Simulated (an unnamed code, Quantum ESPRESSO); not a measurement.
# Ballistic transmission: C4 chain between two Mo chains, part 2 of 4

Aim: the zero-bias transmission with pwcond for this junction: C4 chain between two Mo chains.

Quantum ESPRESSO 7.5; plane-wave DFT, PBE, GBRV ultrasoft pseudopotentials; cross-check by the unnamed code with PAW datasets.

So far. Step 2 (Ground state): The run needed 26 iterations to bring the estimated error under 1e-07 Ry; the largest force on any atom, held or free, is 9.82 eV/Å.

**3. Transmission with pwcond.x**

Level of this step: transmission by pwcond, lead and junction from one cell; plane-wave DFT, PBE, GBRV ultrasoft pseudopotentials (Quantum ESPRESSO).

prefixt takes both regions from one run: the lead from 0 to bdl, the scattering region from bdl to bds (units of alat). ikind = 1 puts the same lead on both sides. The program's T_tot counts both spins in a run without spin; the tables below give T per spin.

cond.in reads:

```
&inputcond
  outdir = './out'
  prefixt = 'scf'
  tran_file = 'cond.dat'
  bdl = 0.6000000000
  bds = 4.8679733333
  ikind = 1
  ewind = 4.0
  epsproj = 1e-05
  nz1 = 7
  energy0 = 2.0
  denergy = -0.1
/
1
  0.00000000 0.00000000 1.00000000
41
```

Launch:

```sh
$ OMP_NUM_THREADS=1 mpirun -n 4 pwcond.x -in cond.in > cond.out
```

Log:

```text
[banner, memory and clock lines left out]
Program PWCOND v.7.5 starts

          URL

     ./out/scf.save/

     IMPORTANT: XC functional enforced from input :
     Exchange-correlation= PBE
                           (   1   4   3   4   0   0   0)
     Any further DFT definition will be discarded
     Please, verify this is what you really want

     Check: negative core charge=   -0.000002

     negative rho (up, down):  1.484E-02 0.000E+00
     Reading collected, re-writing distributed wavefunctions

===== INPUT FILE containing all the regions =====

     GEOMETRY:

     lattice parameter (alat)  =      14.1729  a.u.
     the volume                =   13858.8943 (a.u.)^3
     the cross section         =     200.8724 (a.u.)^2
     l of the unit cell        =       4.8680 (alat)
     number of atoms/cell      =           18
     number of atomic types    =            2

     crystal axes: (cart. coord. in units of alat)
               a(1) = (  1.0000  0.0000  0.0000 )
               a(2) = (  0.0000  1.0000  0.0000 )
               a(3) = (  0.0000  0.0000  4.8680 )

   Cartesian axes

     site n.     atom                  positions (alat units)
          1        Mo     tau(  1)=(  0.5000  0.5000  4.8680  )
          2        Mo     tau(  2)=(  0.5000  0.5000  0.3000  )
          3        Mo     tau(  3)=(  0.5000  0.5000  0.6000  )
          4        Mo     tau(  4)=(  0.5000  0.5000  0.9000  )
          5        Mo     tau(  5)=(  0.5000  0.5000  1.2000  )
          6        Mo     tau(  6)=(  0.5000  0.5000  1.5000  )
          7        Mo     tau(  7)=(  0.5000  0.5000  1.8000  )
          8        C      tau(  8)=(  0.5000  0.5000  2.0307  )
          9        C      tau(  9)=(  0.5000  0.5000  2.1947  )
         10        C      tau( 10)=(  0.5000  0.5000  2.3733  )
         11        C      tau( 11)=(  0.5000  0.5000  2.5373  )
         12        Mo     tau( 12)=(  0.5000  0.5000  2.7680  )
         13        Mo     tau( 13)=(  0.5000  0.5000  3.0680  )
         14        Mo     tau( 14)=(  0.5000  0.5000  3.3680  )
         15        Mo     tau( 15)=(  0.5000  0.5000  3.6680  )
         16        Mo     tau( 16)=(  0.5000  0.5000  3.9680  )
         17        Mo     tau( 17)=(  0.5000  0.5000  4.2680  )
         18        Mo     tau( 18)=(  0.5000  0.5000  4.5680  )

     nr1s                      =           54
     nr2s                      =           54
     nr3s                      =          270
     nr1sx                     =           54
     nr2sx                     =           54
     nr3sx                     =          270
     nr1                       =           60
     nr2                       =           60
     nr3                       =          288
     nr1x                      =           60
     nr2x                      =           60
     nr3x                      =          288

 _______________________________
  Radii of nonlocal spheres:

     type       ibeta     ang. mom.          radius (alat units)
       Mo         1         0                    0.1578
       Mo         2         0                    0.1578
       Mo         3         1                    0.1578
       Mo         4         1                    0.1578
       Mo         5         2                    0.1578
       Mo         6         2                    0.1578
       C          1         0                    0.0930
       C          2         0                    0.0930
       C          3         1                    0.0930
       C          4         1                    0.0930
----- General information -----

--- T calc. with identical leads (ikind=1) ---

     nrx                       =           54
     nry                       =           54
     nz1                       =            7

     energy0               =         2.0E+00
     denergy               =        -1.0E-01
     nenergy               =         41
     ecut2d                =         3.4E+01
     ewind                 =         4.0E+00
     epsproj               =         1.0E-05

     number of k_|| points=    1
                       cryst. coord.
        k(    1) = (   0.0000000   0.0000000), wk =   1.0000000
----- Information about left/right lead -----

     nocros                   =           18
     noins                    =           18
     norb                     =           54
     norbf                    =          266
     nrz                      =           33

      iorb      type   ibeta   ang. mom.   m       position (alat)
        1        1       1        0        1   taunew(   1)=(  0.5000  0.5000  0.0000)
        2        1       2        0        1   taunew(   2)=(  0.5000  0.5000  0.0000)
        3        1       3        1        1   taunew(   3)=(  0.5000  0.5000  0.0000)
        4        1       3        1        2   taunew(   4)=(  0.5000  0.5000  0.0000)
        5        1       3        1        3   taunew(   5)=(  0.5000  0.5000  0.0000)
        6        1       4        1        1   taunew(   6)=(  0.5000  0.5000  0.0000)
        7        1       4        1        2   taunew(   7)=(  0.5000  0.5000  0.0000)
        8        1       4        1        3   taunew(   8)=(  0.5000  0.5000  0.0000)
        9        1       5        2        1   taunew(   9)=(  0.5000  0.5000  0.0000)
       10        1       5        2        2   taunew(  10)=(  0.5000  0.5000  0.0000)
       11        1       5        2        3   taunew(  11)=(  0.5000  0.5000  0.0000)
       12        1       5        2        4   taunew(  12)=(  0.5000  0.5000  0.0000)
       13        1       5        2        5   taunew(  13)=(  0.5000  0.5000  0.0000)
       14        1       6        2        1   taunew(  14)=(  0.5000  0.5000  0.0000)
       15        1       6        2        2   taunew(  15)=(  0.5000  0.5000  0.0000)
       16        1       6        2        3   taunew(  16)=(  0.5000  0.5000  0.0000)
       17        1       6        2        4   taunew(  17)=(  0.5000  0.5000  0.0000)
       18        1       6        2        5   taunew(  18)=(  0.5000  0.5000  0.0000)
       19        1       1        0        1   taunew(  19)=(  0.5000  0.5000  0.3000)
       20        1       2        0        1   taunew(  20)=(  0.5000  0.5000  0.3000)
       21        1       3        1        1   taunew(  21)=(  0.5000  0.5000  0.3000)
       22        1       3        1        2   taunew(  22)=(  0.5000  0.5000  0.3000)
       23        1       3        1        3   taunew(  23)=(  0.5000  0.5000  0.3000)
       24        1       4        1        1   taunew(  24)=(  0.5000  0.5000  0.3000)
       25        1       4        1        2   taunew(  25)=(  0.5000  0.5000  0.3000)
[...]
---  ie =          2  ik =          1
 Nchannels of the left tip =            4
 Right moving states:
   k1(2pi/a)   k2(2pi/a)   E-Ef (eV)
  -0.1896128  -0.0000825   1.9000000
  -0.1896128  -0.0000825   1.9000000
  -0.2431643   0.0000043   1.9000000
  -0.4607108  -0.0000670   1.9000000
 Left moving states:
   k1(2pi/a)   k2(2pi/a)   E-Ef (eV)
   0.1896128  -0.0000825   1.9000000
   0.1896128  -0.0000825   1.9000000
   0.2431643   0.0000043   1.9000000
   0.4607108  -0.0000670   1.9000000

 to transmit
 Band j to band i transmissions and reflections:
    j         i     |T_ij|^2    |R_ij|^2

    1 -->     1     0.96699     0.01522
    1 -->     2     0.00000     0.01778
    1 -->     3     0.00000     0.00000
    1 -->     4     0.00000     0.00000
   Total T_j, R_j =    0.96699  0.03301

    2 -->     1     0.00000     0.01778
    2 -->     2     0.96699     0.01522
    2 -->     3     0.00000     0.00000
    2 -->     4     0.00000     0.00000
   Total T_j, R_j =    0.96699  0.03301

    3 -->     1     0.00000     0.00000
    3 -->     2     0.00000     0.00000
    3 -->     3     0.00034     0.99782
    3 -->     4     0.00009     0.00175
   Total T_j, R_j =    0.00043  0.99957

    4 -->     1     0.00000     0.00000
    4 -->     2     0.00000     0.00000
    4 -->     3     0.00009     0.00175
    4 -->     4     0.00083     0.99733
   Total T_j, R_j =    0.00092  0.99908

E-Ef(ev), T(x2 spins) =    1.9000000   3.8706753
---  E-Ef =    1.8000000  k =    0.0000000   0.0000000
---  ie =          3  ik =          1
 Nchannels of the left tip =            4
 Right moving states:
   k1(2pi/a)   k2(2pi/a)   E-Ef (eV)
  -0.2070047  -0.0000781   1.8000000
  -0.2070047  -0.0000781   1.8000000
  -0.2565167   0.0000043   1.8000000
  -0.4666385  -0.0000671   1.8000000
 Left moving states:
   k1(2pi/a)   k2(2pi/a)   E-Ef (eV)
   0.2070047  -0.0000781   1.8000000
   0.2070047  -0.0000781   1.8000000
   0.2565167   0.0000043   1.8000000
   0.4666385  -0.0000671   1.8000000

 to transmit
 Band j to band i transmissions and reflections:
    j         i     |T_ij|^2    |R_ij|^2

    1 -->     1     0.96161     0.01799
    1 -->     2     0.00000     0.02040
    1 -->     3     0.00000     0.00000
    1 -->     4     0.00000     0.00000
   Total T_j, R_j =    0.96161  0.03839

    2 -->     1     0.00000     0.02040
    2 -->     2     0.96161     0.01799
    2 -->     3     0.00000     0.00000
    2 -->     4     0.00000     0.00000
   Total T_j, R_j =    0.96161  0.03839

    3 -->     1     0.00000     0.00000
    3 -->     2     0.00000     0.00000
    3 -->     3     0.00028     0.99916
    3 -->     4     0.00011     0.00046
   Total T_j, R_j =    0.00038  0.99962

    4 -->     1     0.00000     0.00000
    4 -->     2     0.00000     0.00000
    4 -->     3     0.00010     0.00046
    4 -->     4     0.00084     0.99860
   Total T_j, R_j =    0.00094  0.99906

E-Ef(ev), T(x2 spins) =    1.8000000   3.8490975
[... further energies and points left out ...]
---  E-Ef =   -1.8000000  k =    0.0000000   0.0000000
---  ie =         39  ik =          1
 Nchannels of the left tip =            3
 Right moving states:
   k1(2pi/a)   k2(2pi/a)   E-Ef (eV)
   0.3300807  -0.0000542  -1.8000000
   0.3800747  -0.0000437  -1.8000000
   0.3800747  -0.0000437  -1.8000000
 Left moving states:
   k1(2pi/a)   k2(2pi/a)   E-Ef (eV)
  -0.3300807  -0.0000542  -1.8000000
  -0.3800747  -0.0000437  -1.8000000
  -0.3800747  -0.0000437  -1.8000000

 to transmit
 Band j to band i transmissions and reflections:
    j         i     |T_ij|^2    |R_ij|^2

    1 -->     1     0.00097     0.99903
    1 -->     2     0.00000     0.00000
    1 -->     3     0.00000     0.00000
   Total T_j, R_j =    0.00097  0.99903

    2 -->     1     0.00000     0.00000
    2 -->     2     0.83125     0.03847
    2 -->     3     0.00000     0.13027
   Total T_j, R_j =    0.83125  0.16875

    3 -->     1     0.00000     0.00000
    3 -->     2     0.00000     0.13027
    3 -->     3     0.83125     0.03847
   Total T_j, R_j =    0.83125  0.16875

E-Ef(ev), T(x2 spins) =   -1.8000000   3.3269457
---  E-Ef =   -1.9000000  k =    0.0000000   0.0000000
---  ie =         40  ik =          1
 Nchannels of the left tip =            3
 Right moving states:
   k1(2pi/a)   k2(2pi/a)   E-Ef (eV)
   0.3224443  -0.0000550  -1.9000000
   0.3669424  -0.0000435  -1.9000000
   0.3669424  -0.0000435  -1.9000000
 Left moving states:
   k1(2pi/a)   k2(2pi/a)   E-Ef (eV)
  -0.3224443  -0.0000550  -1.9000000
  -0.3669424  -0.0000435  -1.9000000
  -0.3669424  -0.0000435  -1.9000000

 to transmit
 Band j to band i transmissions and reflections:
    j         i     |T_ij|^2    |R_ij|^2

    1 -->     1     0.00093     0.99907
    1 -->     2     0.00000     0.00000
    1 -->     3     0.00000     0.00000
   Total T_j, R_j =    0.00093  0.99907

    2 -->     1     0.00000     0.00000
    2 -->     2     0.81646     0.04503
    2 -->     3     0.00000     0.13850
   Total T_j, R_j =    0.81646  0.18354

    3 -->     1     0.00000     0.00000
    3 -->     2     0.00000     0.13850
    3 -->     3     0.81646     0.04503
   Total T_j, R_j =    0.81646  0.18354

E-Ef(ev), T(x2 spins) =   -1.9000000   3.2677234
---  E-Ef =   -2.0000000  k =    0.0000000   0.0000000
---  ie =         41  ik =          1
 Nchannels of the left tip =            3
 Right moving states:
   k1(2pi/a)   k2(2pi/a)   E-Ef (eV)
   0.3147484  -0.0000558  -2.0000000
   0.3534313  -0.0000433  -2.0000000
   0.3534313  -0.0000433  -2.0000000
 Left moving states:
   k1(2pi/a)   k2(2pi/a)   E-Ef (eV)
  -0.3147484  -0.0000558  -2.0000000
  -0.3534313  -0.0000433  -2.0000000
  -0.3534313  -0.0000433  -2.0000000

 to transmit
 Band j to band i transmissions and reflections:
    j         i     |T_ij|^2    |R_ij|^2

    1 -->     1     0.00090     0.99910
    1 -->     2     0.00000     0.00000
    1 -->     3     0.00000     0.00000
   Total T_j, R_j =    0.00090  0.99910

    2 -->     1     0.00000     0.00000
    2 -->     2     0.79652     0.05409
    2 -->     3     0.00000     0.14939
   Total T_j, R_j =    0.79652  0.20348

    3 -->     1     0.00000     0.00000
    3 -->     2     0.00000     0.14939
    3 -->     3     0.79652     0.05409
   Total T_j, R_j =    0.79652  0.20348

E-Ef(ev), T(x2 spins) =   -2.0000000   3.1878811
   T_tot     2.00000      0.39014E+01
   T_tot     1.90000      0.38707E+01
   T_tot     1.80000      0.38491E+01
   T_tot     1.70000      0.38317E+01
   T_tot     1.60000      0.38163E+01
   T_tot     1.50000      0.38022E+01
   T_tot     1.40000      0.37894E+01
   T_tot     1.30000      0.37782E+01
   T_tot     1.20000      0.37666E+01
   T_tot     1.10000      0.37578E+01
   T_tot     1.00000      0.37494E+01
   T_tot     0.90000      0.37415E+01
   T_tot     0.80000      0.37340E+01
   T_tot     0.70000      0.37269E+01
   T_tot     0.60000      0.37200E+01
   T_tot     0.50000      0.37134E+01
   T_tot     0.40000      0.37047E+01
   T_tot     0.30000      0.37011E+01
   T_tot     0.20000      0.36950E+01
   T_tot     0.10000      0.36885E+01
   T_tot    -0.00000      0.36812E+01
   T_tot    -0.10000      0.36711E+01
   T_tot    -0.20000      0.36589E+01
   T_tot    -0.30000      0.36438E+01
   T_tot    -0.40000      0.36266E+01
   T_tot    -0.50000      0.36100E+01
   T_tot    -0.60000      0.36030E+01
   T_tot    -0.70000      0.36526E+01
   T_tot    -0.80000      0.26908E+01
   T_tot    -0.90000      0.33290E+01
   T_tot    -1.00000      0.33594E+01
   T_tot    -1.10000      0.33649E+01
   T_tot    -1.20000      0.33692E+01
   T_tot    -1.30000      0.33760E+01
   T_tot    -1.40000      0.33837E+01
   T_tot    -1.50000      0.33879E+01
   T_tot    -1.60000      0.33835E+01
   T_tot    -1.70000      0.33648E+01
   T_tot    -1.80000      0.33269E+01
   T_tot    -1.90000      0.32677E+01
   T_tot    -2.00000      0.31879E+01

Note: The following floating-point exceptions are signalling: IEEE_UNDERFLOW_FLAG
Note: The following floating-point exceptions are signalling: IEEE_UNDERFLOW_FLAG
Note: The following floating-point exceptions are signalling: IEEE_UNDERFLOW_FLAG
Note: The following floating-point exceptions are signalling: IEEE_UNDERFLOW_FLAG
```

Read from the output:

```
lead channels at the Fermi level, one spin : 6
transmission at the Fermi level, one spin  : 1.841
conductance                                : 1.841 G₀
```

Per spin. Table of open channels by energy, zero at the Fermi level:

energy (eV), open channels and a bar from the least value:
```
    -2.00       3.00 
    -1.90       3.00 
    -1.80       3.00 
    -1.70       3.00 
    -1.60       3.00 
    -1.50       3.00 
    -1.40       4.00 ##########
    -1.20       4.00 ##########
    -1.10       4.00 ##########
    -1.00       4.00 ##########
    -0.90       4.00 ##########
    -0.80       6.00 ##############################
    -0.70       6.00 ##############################
    -0.60       6.00 ##############################
    -0.50       6.00 ##############################
    -0.40       6.00 ##############################
    -0.30       6.00 ##############################
    -0.20       6.00 ##############################
    -0.10       6.00 ##############################
     0.00       6.00 ##############################
     0.10       6.00 ##############################
     0.20       6.00 ##############################
     0.30       6.00 ##############################
     0.40       4.00 ##########
     0.50       6.00 ##############################
     0.60       6.00 ##############################
     0.70       6.00 ##############################
     0.80       6.00 ##############################
     0.90       6.00 ##############################
     1.00       6.00 ##############################
     1.10       6.00 ##############################
     1.20       6.00 ##############################
     1.40       4.00 ##########
     1.50       4.00 ##########
     1.60       4.00 ##########
     1.70       4.00 ##########
     1.80       4.00 ##########
     1.90       4.00 ##########
     2.00       4.00 ##########
```

Per spin. Table of transmission by energy, zero at the Fermi level:

```tsv
energy (eV)	transmission
-2.00	1.59
-1.90	1.63
-1.70	1.68
-1.60	1.69
-1.50	1.69
-1.40	1.69
-1.30	1.69
-1.20	1.68
-1.00	1.68
-0.90	1.66
-0.80	1.35
-0.60	1.80
-0.50	1.80
-0.30	1.82
-0.20	1.83
-0.10	1.84
0.00	1.84
0.10	1.84
0.20	1.85
0.30	1.85
0.50	1.86
0.60	1.86
0.80	1.87
0.90	1.87
1.00	1.87
1.20	1.88
1.30	1.89
1.40	1.89
1.60	1.91
1.70	1.92
1.90	1.94
2.00	1.95
```

By routine:

```tsv
routine	calls
PWCOND	1
scatter_forw	82
compbs	41
compbs_2	41
local	1
init	1
poten	1
```

The run is unpolarised; a magnetic state was not tried, may lie lower and would change T.

At no point does T exceed the number of channels. That doesn't clear the run: at some energies its lead has fewer channels than the second code's.

(Part 2 of 4 ends here.)

[Logs are printed without paths, hosts, clocks, repeated set-up lines and the standing remarks that a program may print on its own settings, such as how far it seeks lower states.]

[Hosts, paths, dates, database ids (printed as entryN), source tags and the programs' standing remarks are cut or masked in the printed files.]

[Maps of the electrostatic potential energy from the unnamed code leave out the sawtooth potential of an applied field or a dipole correction, so their vacuum need not be flat; planar profiles and work functions include it.]
